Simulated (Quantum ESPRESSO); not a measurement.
A run of Quantum ESPRESSO 7.5:

Contents of pw.in:

```
&CONTROL
  calculation = 'scf'
  prefix = 'pwscf'
  outdir = './tmp'
  pseudo_dir = './pseudo'
  tprnfor = .true.
  disk_io = 'nowf'
/
&SYSTEM
  ibrav = 0
  nat = 2
  ntyp = 2
  ecutwfc = 88
  nbnd = 12
  input_dft = 'hse'
  occupations = 'fixed'
  nqx1 = 5
  nqx2 = 5
  nqx3 = 5
  ecutfock = 176
/
&ELECTRONS
  conv_thr = 1d-07
  electron_maxstep = 120
  mixing_beta = 0.5
  adaptive_thr = .true.
/
ATOMIC_SPECIES
Zr    91.2240 Zr_ONCV_PBE-1.2.upf
C     12.0110 C_ONCV_PBE-1.2.upf
CELL_PARAMETERS angstrom
   0.0000000000    2.5455200000    2.5455200000
   2.5455200000    0.0000000000    2.5455200000
   2.5455200000    2.5455200000    0.0000000000
ATOMIC_POSITIONS angstrom
Zr     2.5455200000    2.5455200000    2.5455200000
C      3.8182800000    3.8182800000    3.8182800000
K_POINTS automatic
5 5 5 0 0 0
```

Potentials or basis: SG15 PBE 1.2.

Run with:

```bash
$ OMP_NUM_THREADS=1 mpirun -n 2 pw.x -nk 2 -in pw.in > pw.out
```

Hardware: 2 MPI ranks on Arm Neoverse V1, with other jobs on the host.

Question: How long does it take, and how much memory?

Answer: Wall time 6.1 min on 2 MPI ranks on Arm Neoverse V1 (shared host), peak memory 1.4 GiB a rank. Counts: scf iterations 18, k pools 2, bands 12, k points 10, g dense 24933.
